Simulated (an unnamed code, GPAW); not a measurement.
## Photoemission of Si(111) with Cl on 25 % of the top atoms and H on the rest

Aim: core-level components, unfolded bands and work function of Si(111) with Cl on 25 % of the top atoms and H on the rest.

Program: the unnamed code and GPAW 26.7.0. Level of theory: DFT, PBE, plane-wave PAW, default files, scalar-relativistic, in the first sound run; inputs show where later runs differ. Results are calculated unless marked as measured.

## 1. Set-up

The cell holds 32 atoms: 1 Cl, 7 H and 24 Si. Cell: a = 7.679 Å, b = 7.679 Å, c = 24.594 Å, α = 90.0°, β = 90.0°, γ = 60.0°. It derives from Si. How the cell was made: terminated face; group: Cl; share of top atoms: 0.25; rest: H; oxygen in back bonds: 0; lower face: H. Regions: ad, 4 atoms (1 Cl and 3 H); L1, 4 atoms (4 Si); L2, 4 atoms (4 Si); L3, 4 atoms (4 Si); mid, 4 atoms (4 Si); rest, 12 atoms (8 Si and 4 H). Vacuum lies along c.

## 2. Relaxation

Levels and vacuum steps follow bond lengths, so the atoms are relaxed first. 12 atoms are held to stand for the bulk. A dipole correction cancels the field between unlike faces.

input.yaml

```yaml
crystal:
  lattice:
    - [7.6791796437, 0.0, 0.0]
    - [3.8395898218, 6.6503646517, 0.0]
    - [0.0, 0.0, 24.5937769138]
  atoms:
    - { symbol: Cl, position: [0.0, 0.0, 0.715375153] }
    - { symbol: H, position: [0.5, 0.0, 0.686506061] }
    - { symbol: H, position: [0.0, 0.5, 0.686506061] }
    - { symbol: H, position: [0.5, 0.5, 0.686506061] }
    - { symbol: Si, position: [0.0, 0.0, 0.630800912] }
    - { symbol: Si, position: [0.5, 0.0, 0.630800912] }
    - { symbol: Si, position: [0.0, 0.5, 0.630800912] }
    - { symbol: Si, position: [0.5, 0.5, 0.630800912] }
    - { symbol: Si, position: [0.833333333, 0.333333333, 0.598932973] }
    - { symbol: Si, position: [0.333333333, 0.333333333, 0.598932973] }
    - { symbol: Si, position: [0.833333333, 0.833333333, 0.598932973] }
    - { symbol: Si, position: [0.333333333, 0.833333333, 0.598932973] }
    - { symbol: Si, position: [0.833333333, 0.333333333, 0.503329155] }
    - { symbol: Si, position: [0.333333333, 0.333333333, 0.503329155] }
    - { symbol: Si, position: [0.833333333, 0.833333333, 0.503329155] }
    - { symbol: Si, position: [0.333333333, 0.833333333, 0.503329155] }
    - { symbol: Si, position: [0.166666667, 0.166666667, 0.471461216] }
    - { symbol: Si, position: [0.666666667, 0.166666667, 0.471461216] }
    - { symbol: Si, position: [0.166666667, 0.666666667, 0.471461216] }
    - { symbol: Si, position: [0.666666667, 0.666666667, 0.471461216] }
    - { symbol: Si, position: [0.166666667, 0.166666667, 0.375857398] }
    - { symbol: Si, position: [0.666666667, 0.166666667, 0.375857398] }
    - { symbol: Si, position: [0.166666667, 0.666666667, 0.375857398] }
    - { symbol: Si, position: [0.666666667, 0.666666667, 0.375857398] }
    - { symbol: Si, position: [0.0, 0.0, 0.343989458] }
    - { symbol: Si, position: [0.5, 0.0, 0.343989458] }
    - { symbol: Si, position: [0.0, 0.5, 0.343989458] }
    - { symbol: Si, position: [0.5, 0.5, 0.343989458] }
    - { symbol: H, position: [0.0, 0.0, 0.284624847] }
    - { symbol: H, position: [0.5, 0.0, 0.284624847] }
    - { symbol: H, position: [0.0, 0.5, 0.284624847] }
    - { symbol: H, position: [0.5, 0.5, 0.284624847] }
kpoints:
  mp_grid: { grid: [3, 3, 1] }
scf:
  occupations: { method: fermi_dirac, width: 0.02 }
  n_extra_bands: 23
hamiltonian:
  xc: pbe
  pseudopotentials: { kind: paw }
output:
  forces: true
  write_potential: true
  volumetric_format: []
efield:
  axis: 3
  dipole_correction: true
relax:
  f_tol: 0.03
  max_steps: 70
  constraints: [{ sites: [20, 21, 22, 23, 24, 25, 26, 27, 28, 29, 30, 31] }]
```

Command:

```console
$ dft run input.yaml --threads 8 --pin off --max-ram 24576MiB --backend cpu --events-out ev --progress --plain --runs-dir out
```

Numbers of over 12 decimals in the logs are rounded to 6 here.

The program printed:

```text
scf.n_extra_bands = 23 over 55 filled bands (N_el = 110.0): the run solves 78 bands
Engine: dft, aarch64-unknown-linux-gnu
Pseudopotentials: kind: paw
Pseudopotential: Cl, paw, valence charge 7, recommended cutoff 420 eV (normal), Cl.paw
Pseudopotential: H, paw, valence charge 1, recommended cutoff 420 eV (normal), H.paw
Pseudopotential: Si, paw, valence charge 4, recommended cutoff 420 eV (normal), Si.paw
Functional definition: PBE
  parameter kappa = 0.804
  parameter beta = 0.066725
  exchange = pbe_x(kappa = kappa, mu = beta*pi^2/3)
  correlation = pbe_c(beta = beta)
Crystal: 32 atoms, lattice volume = 1255.988 Å³
Basis set: ecut = 420 eV, 24521 PW (Γ), exchange–correlation on 108×108×360 points (8 copies of the dense FFT grid, shifted against one another)
Bands: 78, of which v1, the nominal top of the filled ones, is band 55 counted from 1 (54 counted from 0)
Symmetry: 6 space group operations
Space group: P3m1 (ITA 156), of the structure as read, at distance tolerance 1.1e-4 Å
k-points: 3 of 9 (time reversal used)
Non-local potential: Cl, projectors of the file, l = 0: 2, l = 1: 2, l = 2: 2
Non-local potential: H, projectors of the file, l = 0: 2, l = 1: 1
Non-local potential: Si, projectors of the file, l = 0: 2, l = 1: 2, l = 2: 2
PAW form: soft (Blöchl's): semilocal exchange-correlation on the pseudo side does not see the compensation charge
PAW one-centre angular grid: Cl, 110 points (default); XC on 64 Gauss nodes
PAW one-centre angular grid: H, 110 points (default); XC on 64 Gauss nodes
PAW one-centre angular grid: Si, 110 points (default); XC on 64 Gauss nodes
Initial density: superposition of atomic densities (neutral atoms: chi_scale 0, normalization atom), corrected by the library's trained network
Initial wavefunctions: pseudopotential atomic-orbital guess
Functional: x = pbe(κ = 0.804, μ = 0.219515), c = pbe(β = 0.066725)
SCF iter   1: F=—  HF=-16450.196296 eV  |F-HF|=—  |Δ(HF+E_count)|=         —  Δρ=2.00e-3  dr2=5.74e-1  ethr=1.77e-3  p=-0.084 e·Å  D=-1.20e-2 V/Å  ΔV_dip=0.30 eV  dr2_dipole=1.28e-4  V_vac-E_F(+/−)=4.05/3.75 eV  ⟨swp⟩=8.7  Hψ=1358  notcnv=0  defer=11
efield: sawtooth ramp at fractional position 0.9500 (placed from the atoms, in the widest stretch of the axis that holds none; the zero of the levels goes with the place), width 0.1000; the density the first Hamiltonian is built on has a dipole p = -0.084 e·Å; the dipole correction subtracts the counter field D = -1.20e-2 V/Å, which shifts the + side's vacuum level by +0.30 eV against the − side's; the planar-averaged density in the ramp window peaks in size at 2.1e-5 e/Å³
preconditioner: auto → Resta (q_TF=auto, 1.818 Å⁻¹)  ε∞=2.9  [insulator: Δε(μ)=1.123 eV  Ē_g=7.924 eV  σ=0.020 eV  W_gap=1.00  n_scr=134 (ndim 8)  ℏωp=10.9 eV  f_vac=0.510  D(μ)=0.00/eV (n_scr^D=0)  ε∞_Penn≈2.9  vacuum switching on, ρ_ref=4.6e-3 e/Å³]
SCF iter   2: F=—  HF=-16450.110467 eV  |F-HF|=—  |Δ(HF+E_count)|=   8.58e-2  Δρ=8.68e-4  dr2=2.94e-2  ethr=5.22e-4  p=-0.087 e·Å  D=-1.25e-2 V/Å  ΔV_dip=0.31 eV  dr2_dipole=4.65e-4  V_vac-E_F(+/−)=4.46/4.15 eV  ⟨swp⟩=3.7  Hψ=348  notcnv=0  defer=45
SCF iter   3: F=—  HF=-16450.108098 eV  |F-HF|=—  |Δ(HF+E_count)|=   2.37e-3  Δρ=3.85e-4  dr2=3.28e-3  ethr=2.67e-5  p=-0.100 e·Å  D=-1.45e-2 V/Å  ΔV_dip=0.36 eV  dr2_dipole=2.22e-5  V_vac-E_F(+/−)=4.45/4.10 eV  ⟨swp⟩=3.0  Hψ=311  notcnv=0  defer=45
SCF iter   4: F=—  HF=-16450.109326 eV  |F-HF|=—  |Δ(HF+E_count)|=   1.23e-3  Δρ=1.51e-4  dr2=3.21e-3  ethr=2.98e-6  p=-0.089 e·Å  D=-1.28e-2 V/Å  ΔV_dip=0.31 eV  dr2_dipole=1.67e-3  V_vac-E_F(+/−)=4.48/4.17 eV  ⟨swp⟩=2.0  Hψ=420  notcnv=0  defer=45
SCF iter   5: F=—  HF=-16450.108870 eV  |F-HF|=—  |Δ(HF+E_count)|=   4.56e-4  Δρ=6.38e-5  dr2=1.46e-4  ethr=2.92e-6  p=-0.107 e·Å  D=-1.54e-2 V/Å  ΔV_dip=0.38 eV  dr2_dipole=2.75e-5  V_vac-E_F(+/−)=4.52/4.14 eV  ⟨swp⟩=2.0  Hψ=232  notcnv=0  defer=45
SCF iter   6: F=-16450.108859 eV  HF=-16450.108857 eV  |F-HF|=1.67e-6  |Δ(HF+E_count)|=   1.24e-5  Δρ=2.59e-5  dr2=1.00e-5  ethr=2.05e-8  p=-0.105 e·Å  D=-1.51e-2 V/Å  ΔV_dip=0.37 eV  dr2_dipole=9.01e-8  V_vac-E_F(+/−)=4.52/4.15 eV  ⟨swp⟩=10.7  Hψ=2116  notcnv=0
SCF 1 converged in 6 iterations: F = -16450.108859 eV  dr2 = 1.00e-5
  greatest PAW one-centre occupation: 0.910 electrons in one spin orbital (limit 2), on the Cl atom at site 0 (counted from 0), in its partial waves of l = 0
relax step   1: F+E_penalty+E_count = -16450.10885913 eV  Δ(F+E_penalty+E_count) = +0.000e0 eV  max|allowed force component| = 2.867e0 eV/Å  Δτ_max = 0.0000 Å  (6 SCF iters, dr2 threshold 2.25e-5 eV, accepted)
Initial density: handed on by an earlier stage of this run
Initial wavefunctions: those handed on with the density
iter 1 solved again at ethr=1.42e-4 eV; its pass at ethr=3.10e-3 eV (dr2=1.56e-1 eV) is discarded
SCF iter   1: F=—  HF=-16450.586292 eV  |F-HF|=—  |Δ(HF+E_count)|=         —  Δρ=4.27e-3  dr2=1.57e-1  ethr=1.42e-4  p=-0.105 e·Å  D=-1.51e-2 V/Å  ΔV_dip=0.37 eV  dr2_dipole=1.69e-3  V_vac-E_F(+/−)=4.49/4.12 eV  ⟨swp⟩=1.7  Hψ=760  notcnv=0  defer=42
efield: sawtooth ramp at fractional position 0.9500 (handed on by an earlier solve), width 0.1000; the density the first Hamiltonian is built on has a dipole p = -0.105 e·Å; the dipole correction subtracts the counter field D = -1.51e-2 V/Å, which shifts the + side's vacuum level by +0.37 eV against the − side's; the planar-averaged density in the ramp window peaks in size at 1.2e-6 e/Å³
preconditioner: auto → Resta (q_TF=auto, 1.818 Å⁻¹)  ε∞=2.9  [insulator: Δε(μ)=1.085 eV  Ē_g=7.873 eV  σ=0.020 eV  W_gap=1.00  n_scr=134 (ndim 8)  ℏωp=10.9 eV  f_vac=0.504  D(μ)=0.00/eV (n_scr^D=0)  ε∞_Penn≈2.9  vacuum switching on, ρ_ref=4.5e-3 e/Å³]
SCF iter   2: F=—  HF=-16450.554669 eV  |F-HF|=—  |Δ(HF+E_count)|=   3.16e-2  Δρ=2.04e-3  dr2=3.20e-2  ethr=1.42e-4  p=-0.134 e·Å  D=-1.94e-2 V/Å  ΔV_dip=0.48 eV  dr2_dipole=4.28e-5  V_vac-E_F(+/−)=4.59/4.11 eV  ⟨swp⟩=2.3  Hψ=276  notcnv=0  defer=42
SCF iter   3: F=—  HF=-16450.548960 eV  |F-HF|=—  |Δ(HF+E_count)|=   5.71e-3  Δρ=3.18e-4  dr2=5.59e-3  ethr=2.91e-5  p=-0.115 e·Å  D=-1.66e-2 V/Å  ΔV_dip=0.41 eV  dr2_dipole=2.32e-3  V_vac-E_F(+/−)=4.55/4.14 eV  ⟨swp⟩=3.0  Hψ=358  notcnv=0  defer=43
SCF iter   4: F=—  HF=-16450.548242 eV  |F-HF|=—  |Δ(HF+E_count)|=   7.18e-4  Δρ=9.39e-5  dr2=5.53e-4  ethr=5.08e-6  p=-0.140 e·Å  D=-2.02e-2 V/Å  ΔV_dip=0.50 eV  dr2_dipole=3.04e-4  V_vac-E_F(+/−)=4.60/4.11 eV  ⟨swp⟩=2.3  Hψ=291  notcnv=0  defer=45
[...]
SCF iter   3: F=—  HF=-16450.638160 eV  |F-HF|=—  |Δ(HF+E_count)|=   2.01e-4  Δρ=1.17e-5  dr2=4.12e-6  ethr=6.81e-8  p=-0.149 e·Å  D=-2.14e-2 V/Å  ΔV_dip=0.53 eV  dr2_dipole=2.77e-7  V_vac-E_F(+/−)=4.65/4.12 eV  ⟨swp⟩=3.0  Hψ=345  notcnv=0  defer=45
SCF iter   4: F=—  HF=-16450.638160 eV  |F-HF|=—  |Δ(HF+E_count)|=   3.09e-7  Δρ=3.45e-6  dr2=9.65e-7  ethr=3.74e-9  p=-0.148 e·Å  D=-2.14e-2 V/Å  ΔV_dip=0.53 eV  dr2_dipole=4.56e-7  V_vac-E_F(+/−)=4.65/4.12 eV  ⟨swp⟩=2.0  Hψ=315  notcnv=0  defer=45
SCF iter   5: F=—  HF=-16450.638160 eV  |F-HF|=—  |Δ(HF+E_count)|=   5.00e-8  Δρ=1.91e-6  dr2=2.23e-7  ethr=8.77e-10  p=-0.149 e·Å  D=-2.14e-2 V/Å  ΔV_dip=0.53 eV  dr2_dipole=7.58e-8  V_vac-E_F(+/−)=4.65/4.12 eV  ⟨swp⟩=2.0  Hψ=290  notcnv=0  defer=45
SCF iter   6: F=-16450.638160 eV  HF=-16450.638160 eV  |F-HF|=1.02e-10  |Δ(HF+E_count)|=   5.03e-9  Δρ=8.11e-7  dr2=1.54e-8  ethr=9.09e-11  p=-0.149 e·Å  D=-2.14e-2 V/Å  ΔV_dip=0.53 eV  dr2_dipole=1.75e-9  V_vac-E_F(+/−)=4.65/4.12 eV  ⟨swp⟩=9.0  Hψ=1497  notcnv=0
SCF 5 converged in 6 iterations: F = -16450.638160 eV  dr2 = 1.54e-8
relax step   5: F+E_penalty+E_count = -16450.63816003 eV  Δ(F+E_penalty+E_count) = -8.320e-4 eV  max|allowed force component| = 1.250e-2 eV/Å  Δτ_max = 0.0055 Å  (6 SCF iters, accepted)
NSCF: frozen V_eff on 3 k-points
the band table was solved once a step of the walk had ended and its energy, with any forces and stress, was formed, with the checks that follow a solve (1614 applications of the Hamiltonian). They found nothing against the state; the energy, forces and stress were not computed again (output.eigenvalues in the input reference)
WARN: The output density's exchange-correlation potential varies sharply where the density is thin. Do not read a vacuum level from v_tot or v_xc, or from such a field of the output density. On a cell that repeats whose density bears no net charge and no dipole along the vacuum's axis use v_es (v_loc + v_h of the components); under efield.dipole_correction with no amplitude use v_es + v_field, which holds any externa [...]
SCF converged after 6 iterations
Free energy (F): -16450.638160 eV
Harris-Foulkes:  -16450.638160 eV  (|F-HF|=1.02e-10)
Internal energy: -16450.638160 eV  (E = F + TS)
E sigma→0 (E₀):  -16450.638160 eV
Fermi energy:    0.106881 eV
Dipole field:    D = -0.021399 V/Å  (p = -0.148534 e·Å, saw-weighted, corrected)
Work function:   Φ+ = 4.6497 eV   Φ− = 4.1234 eV
Levels:          The Fermi level and band energies are counted from a zero that moves with the ramp; work functions are not
--- Per-component energies (eV) ---
  E_band       = -606.023538
  E_kinetic    = 1223.842134
  E_local      = -28999.256915  (includes V_loc(G=0)·N_el)
  E_nonlocal   = 663.351748
  E_hartree    = 13944.547914
  E_xc         = -1491.908652
  E_vxc        = -1321.102154  (∫ρ·V_xc dr)
  E_paw        = -12971.042698  (= ΣΔE_a)
  E_vpaw       = -62.000848  (= ΣTr[D̂ρ^β])
  E_aug_tail   = -0.008490  (compensation charges beyond the density's cutoff)
  E_efield     = 0.001589  (sawtooth field / dipole correction)
  E_vefield    = 0.049034  (∫n·V_field dr)
  E_ewald      = 11179.835210
  E_smearing   = -0.000000  (= −TS)
  E_closure    = -0.000000  (closes the sum)
  Σ components = -16450.638160   (vs F -16450.638160, Δ=0.00e0)
--- Forces (eV/Å), atoms counted from 1 ---
  atom   1  Cl    -0.00000000    -0.00000000    -0.01044277
  atom   2  H     -0.00000000     0.00018952    -0.00009763
  atom   3  H      0.00016413    -0.00009476    -0.00009763
  atom   4  H     -0.00016413    -0.00009476    -0.00009763
  atom   5  Si    -0.00000000     0.00000000     0.01249932
  atom   6  Si    -0.00000000     0.00034391    -0.00193552
  atom   7  Si     0.00029784    -0.00017196    -0.00193552
  atom   8  Si    -0.00029784    -0.00017196    -0.00193552
  atom   9  Si    -0.00000000     0.00098353     0.00119178
  atom  10  Si     0.00000000    -0.00000000    -0.00020812
  atom  11  Si    -0.00085176    -0.00049176     0.00119178
  atom  12  Si     0.00085176    -0.00049176     0.00119178
  atom  13  Si    -0.00000000     0.00149431     0.00045114
  atom  14  Si    -0.00000000     0.00000000    -0.00126219
  atom  15  Si    -0.00129411    -0.00074715     0.00045114
  atom  16  Si     0.00129411    -0.00074715     0.00045114
  atom  17  Si     0.00056905     0.00032854    -0.00014703
  atom  18  Si    -0.00056905     0.00032854    -0.00014703
  atom  19  Si     0.00000000    -0.00065708    -0.00014703
  atom  20  Si     0.00000000    -0.00000000    -0.00177074
  atom  21  Si     0.00252682     0.00145886    -0.07024831
  atom  22  Si    -0.00252682     0.00145886    -0.07024831
  atom  23  Si     0.00000000    -0.00291772    -0.07024831
  atom  24  Si    -0.00000000     0.00000000    -0.08317458
  atom  25  Si     0.00000000     0.00000000     0.85535987
  atom  26  Si     0.00000000    -0.00151295     0.84914487
  atom  27  Si    -0.00131025     0.00075647     0.84914487
  atom  28  Si     0.00131025     0.00075647     0.84914487
  atom  29  H     -0.00000000     0.00000000    -0.77609449
  atom  30  H     -0.00000000     0.00004901    -0.77667962
  atom  31  H      0.00004244    -0.00002450    -0.77667962
  atom  32  H     -0.00004244    -0.00002450    -0.77667962
  max |Σ_I F_I| component: 5.46e-5 eV/Å
--- Band table (eV) ---
  k-point 0: bands = [... 51 lower, -0.8855, -0.8855, -0.4471, -0.4471, 0.6573, 0.6792, 0.6792, 1.1066, ... 19 higher]
  k-point 1: bands = [... 51 lower, -1.7023, -1.4745, -1.3753, -0.8430, 0.8123, 1.4005, 1.4862, 1.6147, ... 19 higher]
  k-point 2: bands = [... 51 lower, -2.1428, -1.7084, -1.6046, -1.5883, 1.7466, 2.0943, 2.1229, 2.1432, ... 19 higher]
--- Relaxed structure (5 steps of the walk, 5 accepted, 0 SCFs on fresh bases) ---
  F+E_penalty+E_count = -16450.63816003 eV   max|allowed force component| = 1.250e-2 eV/Å
  atoms:
    - { symbol: Cl, position: [1.724130635277076e-19, 0, 0.716102] }
    - { symbol: H, position: [0.500432, -0.000863744, 0.693417] }
    - { symbol: H, position: [-0.000863744, 0.500432, 0.693417] }
    - { symbol: H, position: [0.500432, 0.500432, 0.693417] }
    - { symbol: Si, position: [0, 0, 0.630605] }
    - { symbol: Si, position: [0.499745, 0.000510044, 0.632367] }
    - { symbol: Si, position: [0.000510044, 0.499745, 0.632367] }
    - { symbol: Si, position: [0.499745, 0.499745, 0.632367] }
    - { symbol: Si, position: [0.832449, 0.335101, 0.600424] }
    - { symbol: Si, position: [0.333333, 0.333333, 0.600678] }
    - { symbol: Si, position: [0.832449, 0.832449, 0.600424] }
    - { symbol: Si, position: [0.335101, 0.832449, 0.600424] }
    - { symbol: Si, position: [0.833427, 0.333147, 0.504284] }
    - { symbol: Si, position: [0.333333, 0.333333, 0.504601] }
    - { symbol: Si, position: [0.833427, 0.833427, 0.504284] }
    - { symbol: Si, position: [0.333147, 0.833427, 0.504284] }
    - { symbol: Si, position: [0.166788, 0.166788, 0.471868] }
    - { symbol: Si, position: [0.666424, 0.166788, 0.471868] }
    - { symbol: Si, position: [0.166788, 0.666424, 0.471868] }
    - { symbol: Si, position: [0.666667, 0.666667, 0.471815] }
    - { symbol: Si, position: [0.166667, 0.166667, 0.375857] }
    - { symbol: Si, position: [0.666667, 0.166667, 0.375857] }
    - { symbol: Si, position: [0.166667, 0.666667, 0.375857] }
    - { symbol: Si, position: [0.666667, 0.666667, 0.375857] }
    - { symbol: Si, position: [0.0, 0.0, 0.343989] }
    - { symbol: Si, position: [0.500000, 0, 0.343989] }
    - { symbol: Si, position: [-2.7755575615628914e-17, 0.500000, 0.343989] }
    - { symbol: Si, position: [0.500000, 0.500000, 0.343989] }
    - { symbol: H, position: [0.0, 0.0, 0.284625] }
    - { symbol: H, position: [0.500000, 0, 0.284625] }
    - { symbol: H, position: [-2.7755575615628914e-17, 0.500000, 0.284625] }
    - { symbol: H, position: [0.500000, 0.500000, 0.284625] }
```

Run time: 19 s. Hardware: 8 threads of Arm Neoverse V2, shared host; peak memory 1.8 GiB; 2.3 min of CPU time.

The steps of the relaxation:

```tsv
step	energy less that of the first step (eV)	largest force component (eV/Å)
1	0.0000	2.8671
2	-0.4393	1.0949
3	-0.5274	0.1008
4	-0.5285	0.0546
5	-0.5293	0.0125
```

The run keeps the 6 symmetry operations that it works with, so distortions that break them were not tested.

The atoms that moved most (Å):

```tsv
atom	dx	dy	dz	length
H2	0.000	-0.006	0.170	0.170
H3	-0.005	0.003	0.170	0.170
H4	0.005	0.003	0.170	0.170
Si10	0.000	0.000	0.043	0.043
Si8	-0.003	-0.002	0.039	0.039
Si6	0.000	0.003	0.039	0.039
Si7	0.003	-0.002	0.039	0.039
Si9	0.000	0.012	0.037	0.039
```

This step gave:

```yaml
free_energy: -16450.6382 eV
fermi_energy: 0.1069 eV
symmetry_operations: 6
gap_on_the_k_mesh: 1.104 eV
ionisation_potential_upper_face: 5.204 eV
upper_vacuum_level_less_the_lowest_empty_level_kohn_sham_affinity: 4.100 eV
ionisation_potential_lower_face: 4.677 eV
```

The relaxation ends 17 meV an atom lower, with a largest force component of 0.012 eV/Å on the free atoms.

[end of part 1 of 4]

[Logs are printed without paths, hosts, clocks, repeated set-up lines and the standing remarks that a program may print on its own settings, such as how far it seeks lower states.]

[Hosts, paths, dates, database ids (printed as entryN), source tags and the programs' standing remarks are cut or masked in the printed files.]

[Maps of the electrostatic potential energy from the unnamed code leave out the sawtooth potential of an applied field or a dipole correction, so their vacuum need not be flat; work functions include it.]
